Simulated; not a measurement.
Method: DFT PBE, scalar-relativistic, plane waves, PAW. Cutoff 420 eV, Γ-centred meshes of about 0.25 Å⁻¹ or finer for metals and 0.3 Å⁻¹ for insulators (2π included), Gaussian smearing. No spin polarisation.

Relaxed structures of Ge3Cl2, with energies over the first row. Coordination counts Cl atoms around Ge (those within 1.25 times the shortest such distance or 1.15 times the sum of covalent radii; the shortest distance is added where it is long for a bond; a slash parts the counts of unlike sites).

| # | form | sites | V (Å³/atom) | coordination | ΔE (meV/atom) |
| --- | --- | --- | --- | --- | --- |
| 1 | P-3m1 | Ge 2d, 2d, 2c; Cl 2d, 2d | 30.4 | Ge 1/3 from 3.8 Å | 0 |
| 2 | Cmme | Ge 8m, 4g; Cl 8m | 29.3 | Ge 1/2 from 3.9 Å | 29 |

A further structure, relaxed alike:

Space group P-3m1 (No. 164). a = 4.012 Å, b = 4.012 Å, c = 11.910 Å, α = 90.00°, β = 90.00°, γ = 120.00°
```json
{"atom": "Ge", "site": "2d", "symmetry": "3m.", "x": "0.6667", "y": "0.3333", "z": "0.4711"}
{"atom": "Ge", "site": "1a", "symmetry": "-3m.", "x": "0.0000", "y": "0.0000", "z": "0.0000"}
{"atom": "Cl", "site": "2d", "symmetry": "3m.", "x": "0.3333", "y": "0.6667", "z": "0.1202"}
```

**Question.** Place it among the others.

**Answer.** It is the highest, 170 meV/atom above row 1, with space group P-3m1 (No. 164) and 33.2 Å³/atom. Counting Cl atoms around Ge, this cell has Ge 4 from 4.8 Å/6 from 2.7 Å and row 1 has Ge 1/3 from 3.8 Å. This cell and row 1 both hold Ge–Ge nets. Around Ge on a site of symmetry 3m lie 3 Ge at 2.42 Å; Ge on a site of symmetry -3m is surrounded by 6 Cl at 2.72 Å; Cl is surrounded by 3 Ge at 2.72 Å.

Weakly bound directions are ill-defined at this level, which has no dispersion term (P-3m1 at 30.4 Å³/atom, Cmme, P-3m1 at 33.2 Å³/atom), and this can change margins and order among such cells. With atoms moved at random, row 1 came back. Row 2 and the further cell had no clear such test and can be saddle points.

Timing: 3 of the runs behind this (PBE cell relaxation; inputs of 5 to 10 atoms) took 2.4 to 6.8 min of wall time each, on 1 to 4 threads of Intel Xeon Platinum 8259CL (Skylake/Cascade Lake). Launch command of the longest: `dft run input.yaml --threads 1 --pin off --max-ram 2560MiB --backend cpu --events-out ev --progress --plain --runs-dir out`. The hosts were shared, so the times are rough. The program was a development build.
